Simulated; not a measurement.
Molecular dynamics on a 2×2×2 supercell (16 atoms) of YP (zincblende), relaxed with r2SCAN. Forces come from PBE: a Langevin thermostat at fixed volume, 600 K, steps of 1 fs. Classical nuclei, no spin polarisation; a few dozen steps show the first response, not equilibrium. The structure comes from a prototype and may be hypothetical.

```yaml
crystal:
  lattice:
    - [0.0, 6.2897912248, 6.2897912248]
    - [6.2897912248, 0.0, 6.2897912248]
    - [6.2897912248, 6.2897912248, 0.0]
  atoms:
    - { symbol: "Y", position: [0.0, 0.0, 0.0] }
    - { symbol: P, position: [0.125, 0.125, 0.125] }
    - { symbol: "Y", position: [0.0, 0.0, 0.5] }
    - { symbol: P, position: [0.125, 0.125, 0.625] }
    - { symbol: "Y", position: [0.0, 0.5, 0.0] }
    - { symbol: P, position: [0.125, 0.625, 0.125] }
    - { symbol: "Y", position: [0.0, 0.5, 0.5] }
    - { symbol: P, position: [0.125, 0.625, 0.625] }
    - { symbol: "Y", position: [0.5, 0.0, 0.0] }
    - { symbol: P, position: [0.625, 0.125, 0.125] }
    - { symbol: "Y", position: [0.5, 0.0, 0.5] }
    - { symbol: P, position: [0.625, 0.125, 0.625] }
    - { symbol: "Y", position: [0.5, 0.5, 0.0] }
    - { symbol: P, position: [0.625, 0.625, 0.125] }
    - { symbol: "Y", position: [0.5, 0.5, 0.5] }
    - { symbol: P, position: [0.625, 0.625, 0.625] }
kpoints:
  mp_grid: { grid: [2, 2, 2] }
hamiltonian:
  xc: pbe
scf:
  occupations: { method: fermi_dirac, width: 0.052 }
md:
  ensemble: nvt_langevin
  temperature: 600
  timestep: 1.0
  n_steps: 20
  initial_velocities: maxwell_boltzmann
  seed: 7592
```

Run as `dft run input.yaml --threads 4 --pin off --max-ram 3686MiB --backend cpu --events-out ev --progress --plain --runs-dir out`. Wall time 69 s on 4 threads of Arm Neoverse V2, on a shared host; peak host memory 1.4 GiB.

| step | t (fs) | T (K) | free energy F from step 0 (meV/atom) | kinetic energy (meV/atom) | largest force (eV/Å) |
| --- | --- | --- | --- | --- | --- |
| 0 | 0 | 562 | 0.0 | 72.7 | 0.00 |
| 1 | 1 | 545 | 0.1 | 70.4 | 0.09 |
| 2 | 2 | 543 | 0.6 | 70.1 | 0.18 |
| 3 | 3 | 515 | 1.2 | 66.6 | 0.26 |
| 4 | 4 | 515 | 2.1 | 66.5 | 0.34 |
| 5 | 5 | 524 | 3.3 | 67.8 | 0.41 |
| 6 | 6 | 517 | 4.6 | 66.8 | 0.48 |
| 7 | 7 | 511 | 6.1 | 66.0 | 0.56 |
| 8 | 8 | 507 | 7.8 | 65.5 | 0.63 |
| 9 | 9 | 490 | 9.7 | 63.3 | 0.71 |
| 10 | 10 | 492 | 11.7 | 63.6 | 0.78 |
| 11 | 11 | 502 | 13.9 | 64.9 | 0.86 |
| 12 | 12 | 510 | 16.2 | 65.9 | 0.94 |
| 13 | 13 | 467 | 18.6 | 60.3 | 1.02 |
| 14 | 14 | 431 | 21.0 | 55.7 | 1.09 |
| 15 | 15 | 405 | 23.4 | 52.3 | 1.15 |
| 16 | 16 | 378 | 25.7 | 48.9 | 1.23 |
| 17 | 17 | 351 | 28.0 | 45.3 | 1.31 |
| 18 | 18 | 336 | 30.3 | 43.5 | 1.38 |
| 19 | 19 | 317 | 32.5 | 40.9 | 1.45 |
| 20 | 20 | 304 | 34.4 | 39.3 | 1.52 |

The temperature goes from 562 K to 304 K in 20 fs. The thermostat hasn't had time to restore it. The atoms start on their lattice sites with kinetic energy alone, so much of it first passes into potential energy. By the last step the atoms have moved 0.09 Å in the root mean square, the drift of the whole cell taken out, 0.16 Å at most.

Positions (Å) and forces (eV/Å) at step 20:
```
Y   -0.044  -0.063  -0.006    -0.067   0.730  -0.139
P    1.569   1.554   1.456    -0.011  -0.174   0.590
Y    3.141   3.178   0.033     0.649  -0.542  -0.148
P    4.781   4.694   1.548    -0.462  -0.080   0.637
Y    3.119  -0.008   3.118     0.489   0.190  -0.083
P    4.710   1.641   4.764    -0.263  -0.402  -0.423
Y    6.322   3.173   3.198    -0.029  -0.200  -0.126
P    7.977   4.653   4.731    -0.665   0.833  -0.011
Y   -0.042   3.112   3.093     1.012   0.041   0.156
P    1.509   4.751   4.765     0.235  -0.250  -0.808
Y    3.155   6.321   3.147     0.158  -0.491   0.182
P    4.796   7.876   4.648    -0.528  -0.256   0.684
Y    3.088   3.188   6.268     0.409   0.099   0.022
P    4.871   4.667   7.793    -1.337   0.186   0.343
Y    6.232   6.299   6.359     1.208   0.566  -0.723
P    7.978   7.928   7.918    -0.798  -0.249  -0.154
```
